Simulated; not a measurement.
# MnH: the cost of one run

Program: an electronic-structure code. Level of theory: DFT PBEsol, scalar-relativistic, plane waves, PAW. These are calculated values, not measurements.

### Step 1. The system as given

Symmetry: Fm-3m, No. 225, cubic system. Conventional cell: a = 3.651 Å, b = 3.651 Å, c = 3.651 Å, α = 90.00°, β = 90.00°, γ = 90.00°. Co (site symmetry m-3m) is surrounded by 6 H at 1.83 Å. H (site symmetry m-3m) is surrounded by 6 Co at 1.83 Å.

Structure file:

```
Co H
1.0
     0.00000    1.82528    1.82528
     1.82528    0.00000    1.82528
     1.82528    1.82528    0.00000
Co H
1 1
Direct
  0.00000 0.00000 0.00000
  0.50000 0.50000 0.50000
```

It goes back to an entry of the Materials Project.

This cell was relaxed beforehand with the same method: volume 6.08 Å³/atom, gap on the mesh none (metal), site moments up to 1.1 μB.

### Step 2. The substitution Co → Mn

MnH starts from the relaxed positions of CoH, with all lengths scaled by 1.050 from the atoms' radii. Atoms that may carry a moment start with parallel spins.

### Step 3. Probe: one point at the start (MnH)

File input.yaml:

```yaml
crystal:
  lattice:
    - [0.0, 1.9164225558, 1.9164225558]
    - [1.9164225558, 0.0, 1.9164225558]
    - [1.9164225558, 1.9164225558, 0.0]
  atoms:
    - { symbol: Mn, position: [0.0, 0.0, 0.0], spin: 4.0 }
    - { symbol: H, position: [0.5, 0.5, 0.5] }
basis:
  ecutwfc: 420
kpoints:
  mp_grid: { grid: [8, 8, 8] }
hamiltonian:
  xc: pbesol
scf:
  occupations: { method: gaussian, width: 0.1 }
  lower_state_search: "off"
output:
  forces: true
  stress: true
  eigenvalues: true
  populations: true
magnetization:
  spin_polarized: true
```

Command:

```console
> dft run input.yaml --threads 1 --pin off --max-ram 1331MiB --backend cpu --events-out ev --progress --plain --runs-dir out
```

**Question.** How long does this run take on 1 thread of an Arm CPU, shared host, and how much memory does it need?

About 5.3 s, with a peak of 0.31 GiB.
